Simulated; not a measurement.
An input:

```yaml
crystal:
  lattice:
    - [2.8292985049, 0.0, 0.0]
    - [-1.4146492525, 2.4502443801, 0.0]
    - [0.0, 0.0, 9.345894542]
  atoms:
    - { symbol: Pd, position: [0.0, 0.0, 0.0], spin: 0.438 }
    - { symbol: Pd, position: [0.0, 0.0, 0.5], spin: 0.438 }
    - { symbol: Pd, position: [0.3333333333, 0.6666666667, 0.25], spin: 0.453 }
    - { symbol: Pd, position: [0.6666666667, 0.3333333333, 0.75], spin: 0.453 }
hamiltonian:
  xc: r2scan
  pseudopotentials:
    kind: paw
    paw:
      Pd: "pseudopotentials/Pd.paw"
basis:
  ecutwfc: 500
  fft_grid_basis: typed
kpoints:
  mp_grid: { grid: [15, 15, 4], shift: [0, 0, 0] }
magnetization:
  spin_polarized: true
scf:
  occupations: { method: fermi_dirac, width: 0.05 }
  lower_state_search: "off"
output:
  stress: true
```

Terminal output

```
Engine: dft, x86_64-unknown-linux-gnu
Pseudopotentials: kind: paw
Pseudopotential: Pd, paw, valence charge 18, recommended cutoff 500 eV (meta_gga) 
Functional definition: r2SCAN
  parameter k0 = 0.174
  parameter k1 = 0.065
  parameter a1 = 4.9479
  exchange = r2scan_x(k0 = k0, k1 = k1, a1 = a1)
  correlation = r2scan_c
Crystal: 4 atoms, lattice volume = 64.790 Å³
Basis set: ecut = 500 eV, 1631 PW (Γ), exchange–correlation on 96×96×288 points (64 copies of the dense FFT grid, shifted against one another)
Bands: 45, of which v1, the nominal top of the filled ones, is band 36 counted from 1 (35 counted from 0)
Symmetry: 24 space group operations
Space group: P63/mmc (ITA 194), of the structure as read, at distance tolerance 4.0e-5 Å
Magnetic group: BNS 194.263 (UNI 1493), of the structure as read, at distance tolerance 4.0e-5 Å
k-points: 81 of 900
Non-local potential: Pd, projectors of the file, l = 0: 2, l = 1: 2, l = 2: 2, l = 3: 1
PAW form: soft (Blöchl's): semilocal exchange-correlation on the pseudo side does not see the compensation charge
PAW frozen core: Pd, regenerated for the run's functional (the file was generated under x = pbe(κ = 0.804, μ = 0.2195149727645171), c = pbe(β = 0.06672455060314922))
PAW one-centre angular grid: Pd, 590 points (default); XC on 160 Gauss nodes
Initial density: superposition of atomic densities (chi_scale 0.1, normalization cell)
Starting moments: Σ|m| = 1.782 μB on 4 of 4 sites
Initial wavefunctions: pseudopotential atomic-orbital guess
Functional: x = r2scan, c = r2scan; τ floored in thin density (d = 2e-4 eV/Å³)
SCF iter   1: F=-27937.560822 eV  HF=-27945.292965 eV  |F-HF|=7.73e0  |Δ(HF+E_count)|=         —  Δρ=6.39e-2 (↑6.35e-2 ↓6.39e-2)  dr2=1.10e1  dr2_τ=6.21e-2  dr2_m=1.60e-2  M=1.663 μB ∫|m|=1.725 μB  β_m=1.00  ethr=3.10e-3  ⟨swp⟩=6.2  Hψ=26849  notcnv=0  defer=62
spin=Collinear: Kerker preconditioning applied to the charge; magnetization (m = ρ↑ − ρ↓) channel mixes plain (no charge-response kernel on spin).
SCF iter   2: F=-27941.333713 eV  HF=-27943.322635 eV  |F-HF|=1.99e0  |Δ(HF+E_count)|=    1.97e0  Δρ=3.77e-2 (↑3.35e-2 ↓3.77e-2)  dr2=3.54e0  dr2_τ=3.88e-2  dr2_m=3.95e-3  M=1.682 μB ∫|m|=1.837 μB  β_m=1.00  ethr=3.10e-3  ⟨swp⟩=2.0  Hψ=13131  notcnv=0  defer=387  κ⁻¹=1.0e0(r=1)
SCF iter   3: F=-27942.769670 eV  HF=-27942.639987 eV  |F-HF|=1.30e-1  |Δ(HF+E_count)|=   6.83e-1  Δρ=1.19e-2 (↑1.16e-2 ↓1.19e-2)  dr2=1.81e-1  dr2_τ=1.84e-2  dr2_m=5.58e-4  M=1.630 μB ∫|m|=1.831 μB  β_m=0.30  ethr=3.10e-3  ⟨swp⟩=2.0  Hψ=11925  notcnv=0  defer=387  κ⁻¹=1.6e-3(r=2)
SCF iter   4: F=-27942.771761 eV  HF=-27942.779122 eV  |F-HF|=7.36e-3  |Δ(HF+E_count)|=   1.39e-1  Δρ=4.29e-3 (↑4.23e-3 ↓4.29e-3)  dr2=2.85e-2  dr2_τ=9.47e-4  dr2_m=3.68e-4  M=1.624 μB ∫|m|=1.814 μB  β_m=0.30  ethr=2.52e-4  ⟨swp⟩=2.9  Hψ=14841  notcnv=0  defer=424  κ⁻¹=2.7e-4(r=3)
SCF iter   5: F=-27942.786100 eV  HF=-27942.780743 eV  |F-HF|=5.36e-3  |Δ(HF+E_count)|=   1.62e-3  Δρ=1.70e-3 (↑1.70e-3 ↓1.41e-3)  dr2=1.82e-3  dr2_τ=3.49e-4  dr2_m=2.08e-4  M=1.633 μB ∫|m|=1.825 μB  β_m=1.00  ethr=3.96e-5  ⟨swp⟩=2.0  Hψ=11785  notcnv=0  defer=424  κ⁻¹=3.0e-5(r=4)
SCF iter   6: F=-27942.786961 eV  HF=-27942.786227 eV  |F-HF|=7.34e-4  |Δ(HF+E_count)|=   5.48e-3  Δρ=7.75e-4 (↑3.92e-4 ↓7.75e-4)  dr2=5.91e-4  dr2_τ=2.21e-5  dr2_m=4.83e-5  M=1.636 μB ∫|m|=1.840 μB  β_m=1.00  ethr=2.52e-6  ⟨swp⟩=2.0  Hψ=13411  notcnv=0  defer=424  κ⁻¹=1.7e-6(r=5)
SCF iter   7: F=-27942.787212 eV  HF=-27942.786584 eV  |F-HF|=6.28e-4  |Δ(HF+E_count)|=   3.57e-4  Δρ=3.43e-4 (↑2.43e-4 ↓3.43e-4)  dr2=7.29e-5  dr2_τ=7.78e-6  dr2_m=6.83e-6  M=1.636 μB ∫|m|=1.845 μB  β_m=1.00  ethr=8.21e-7  ⟨swp⟩=2.0  Hψ=10712  notcnv=0  defer=424  κ⁻¹=6.7e-7(r=6)
SCF iter   8: F=-27942.787267 eV  HF=-27942.786934 eV  |F-HF|=3.32e-4  |Δ(HF+E_count)|=   3.51e-4  Δρ=1.07e-4 (↑1.07e-4 ↓7.90e-5)  dr2=1.20e-5  dr2_τ=4.68e-7  dr2_m=7.75e-7  M=1.636 μB ∫|m|=1.847 μB  β_m=1.20  ethr=1.01e-7  ⟨swp⟩=2.0  Hψ=12653  notcnv=0  defer=424
Mixer restart at iter 8: flushing history
spin-set hold released at iteration 8 (site moments contracting): the magnetisation degrees of freedom join the quasi-Newton model from the next iteration; the mixer history was flushed
SCF iter   9: F=-27942.787275 eV  HF=-27942.787097 eV  |F-HF|=1.79e-4  |Δ(HF+E_count)|=   1.62e-4  Δρ=7.46e-5 (↑7.46e-5 ↓6.39e-5)  dr2=7.35e-6  dr2_τ=1.07e-7  dr2_m=2.58e-7  M=1.637 μB ∫|m|=1.848 μB  β_m=1.20  ethr=1.66e-8  ⟨swp⟩=2.2  Hψ=11799  notcnv=0  defer=424  κ⁻¹=1.0e0(r=1)
SCF iter  10: F=-27942.787281 eV  HF=-27942.787219 eV  |F-HF|=6.18e-5  |Δ(HF+E_count)|=   1.23e-4  Δρ=4.84e-5 (↑4.74e-5 ↓4.84e-5)  dr2=3.88e-6  dr2_τ=3.49e-8  dr2_m=6.77e-8  M=1.637 μB ∫|m|=1.849 μB  β_m=1.20  ethr=1.02e-8  ⟨swp⟩=2.0  Hψ=12746  notcnv=0  defer=424  κ⁻¹=2.9e-1(r=2)
SCF iter  11: F=-27942.787285 eV  HF=-27942.787282 eV  |F-HF|=2.74e-6  |Δ(HF+E_count)|=   6.25e-5  Δρ=2.83e-5 (↑2.22e-5 ↓2.83e-5)  dr2=8.18e-7  dr2_τ=1.91e-8  dr2_m=7.72e-8  M=1.638 μB ∫|m|=1.851 μB  β_m=1.20  ethr=5.39e-9  ⟨swp⟩=2.0  Hψ=12856  notcnv=0  defer=424  κ⁻¹=4.2e-2(r=3)
SCF iter  12: F=-27942.787285 eV  HF=-27942.787279 eV  |F-HF|=6.20e-6  |Δ(HF+E_count)|=   3.20e-6  Δρ=1.69e-5 (↑1.63e-5 ↓1.69e-5)  dr2=2.33e-7  dr2_τ=6.35e-9  dr2_m=1.91e-8  M=1.638 μB ∫|m|=1.851 μB  β_m=1.20  ethr=1.14e-9  ⟨swp⟩=2.0  Hψ=12726  notcnv=0  defer=424  κ⁻¹=2.2e-2(r=4)
SCF iter  13: F=-27942.787285 eV  HF=-27942.787282 eV  |F-HF|=3.29e-6  |Δ(HF+E_count)|=   3.08e-6  Δρ=1.23e-5 (↑1.23e-5 ↓1.01e-5)  dr2=1.17e-7  dr2_τ=2.73e-9  dr2_m=2.97e-9  M=1.638 μB ∫|m|=1.851 μB  β_m=1.20  ethr=1.39e-10  ⟨swp⟩=3.8  Hψ=20824  notcnv=0  κ⁻¹=5.1e-3(r=5)
SCF iter  14: F=-27942.787285 eV  HF=-27942.787285 eV  |F-HF|=3.05e-7  |Δ(HF+E_count)|=   3.13e-6  Δρ=5.05e-6 (↑5.05e-6 ↓4.00e-6)  dr2=3.42e-8  dr2_τ=5.63e-10  dr2_m=1.83e-9  M=1.638 μB ∫|m|=1.851 μB  β_m=1.20  ethr=1.39e-10  ⟨swp⟩=4.0  Hψ=21293  notcnv=0  κ⁻¹=1.9e-3(r=6)
SCF iter  15: F=-27942.787285 eV  HF=-27942.787285 eV  |F-HF|=2.40e-8  |Δ(HF+E_count)|=   3.01e-7  Δρ=3.48e-6 (↑2.81e-6 ↓3.48e-6)  dr2=1.12e-8  dr2_τ=1.35e-10  dr2_m=5.26e-10  M=1.638 μB ∫|m|=1.851 μB  ethr=4.75e-11  ⟨swp⟩=3.4  Hψ=20025  notcnv=0
SCF 1 converged in 15 iterations: F = -27942.787285 eV  dr2 = 1.12e-8
this state was not tested for a lower state beside it, because the mixer in use, unlike msr1, does not test its closes by its own steps (another_mixer; see scf.mixing.algorithm and scf.lower_state_search)
SCF converged after 15 iterations
Magnetization: 1.6375 μB (36.8188 up, 35.1812 down)
Absolute magnetization: 1.8507 μB (∫|ρ↑−ρ↓|, with the PAW one-centre terms)
Spin contamination: 0.0127 ħ² per cell (⟨S²⟩ above its minimum at these occupations)
Per-site moments (μB) at R_I (Å): [(0.4255287973097289, 1.167085633263455), (0.42552879730972865, 1.167085633263455), (0.44191844846236306, 1.167085633263455), (0.4419184484623632, 1.167085633263455)]
Free energy (F): -27942.787285 eV
Harris-Foulkes:  -27942.787285 eV  (|F-HF|=2.40e-8)
Internal energy: -27942.739289 eV  (E = F + TS)
E sigma→0 (E₀):  -27942.763287 eV
Entropy (-TS):   -0.047996 eV (-11.999 meV/atom)
Fermi energy:    17.325999 eV
--- Per-component energies (eV) ---
  E_band       = -763.916990
  E_kinetic    = 2054.593952
  E_local      = -7537.245598  (includes V_loc(G=0)·N_el)
  E_nonlocal   = 872.133875
  E_hartree    = 3047.140694
  E_xc         = -637.616251
  E_vxc        = -924.421723  (∫ρ·V_xc dr)
  E_paw        = -15088.668272  (= ΣΔE_a)
  E_vpaw       = -1391.296838  (= ΣTr[D̂ρ^β])
  E_aug_tail   = 0.000420  (compensation charges beyond the density's cutoff)
  E_vtau       = 68.034796  (kinetic-family band-sum trace: ∫τ·v_τ [+ j·A + Jᵃ·Aᵃ] dr)
  E_ewald      = -10651.269763
  E_core_change = -1.808346  (= ΣΔE_core)
  E_smearing   = -0.047996  (= −TS)
  E_closure    = -0.000000  (closes the sum)
  Σ components = -27942.787285   (vs F -27942.787285, Δ=0.00e0)
--- Stress (GPa, compression-positive) ---
      -11.320142      -0.000000       0.000000
       -0.000000     -11.320142       0.000000
        0.000000       0.000000     -11.337572
  P = ⅓ Tr σ = -11.3260 GPa (-113.260 kbar)
```

Launched by

```sh
dft run input.yaml --threads 1 --pin off --max-ram 3584MiB --backend cpu --events-out ev --progress --plain --runs-dir out
```

On 1 thread of Intel(R) Xeon(R) Platinum 8259CL CPU @ 2.50GHz (Skylake/Cascade Lake) (shared host) this took about 99 s of wall time and 97 s of CPU time.
